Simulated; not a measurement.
Level of theory: DFT PBE, scalar-relativistic, plane waves, PAW. Settings: cutoff 420 eV, Γ-centred meshes spaced at most about 0.3 Å⁻¹, and about 0.25 Å⁻¹ or finer for metals (2π included), Gaussian smearing. No spin polarisation.

All energies are static (0 K, no zero-point motion).

Two forms of YF were relaxed alike.

1.

Space group R-3m:H (No. 166). a = 3.768 Å, b = 3.768 Å, c = 19.331 Å, α = 90.00°, β = 90.00°, γ = 120.00°
```
atom  site  symmetry       x       y       z
   Y    6c        3m  0.3333  0.6667  0.9075
   F    6c        3m  0.6667  0.3333  0.7041
```

2.

Space group P4/nmm:1 (No. 129). a = 3.712 Å, b = 3.712 Å, c = 5.738 Å, α = 90.00°, β = 90.00°, γ = 90.00°
| atom | site | symmetry | x | y | z |
| --- | --- | --- | --- | --- | --- |
| Y | 2c | 4mm | 0.5000 | 0.0000 | 0.7337 |
| F | 2a | -4m2 | 0.0000 | 0.0000 | 0.0000 |

Problem. Which would you expect to be lower, and how large is the difference?

Solution. Cell 2 is lower, by 88 meV/atom. Cell 1 has space group R-3m (No. 166), 19.8 Å³/atom and no gap on its mesh; cell 2 has the litharge type, space group P4/nmm (No. 129), 19.8 Å³/atom and no gap. In cell 1, Y is surrounded by 4 F at 2.42–2.51 Å; F is surrounded by 4 Y at 2.42–2.51 Å and 3 F at 2.61 Å. In cell 2, Y has 4 F at 2.40 Å; around F lie 4 Y at 2.40 Å and 4 F at 2.62 Å. Both come from invented guesses. Shaken at random and relaxed again, cell 2 came back.

Cells without such a test can be saddle points.
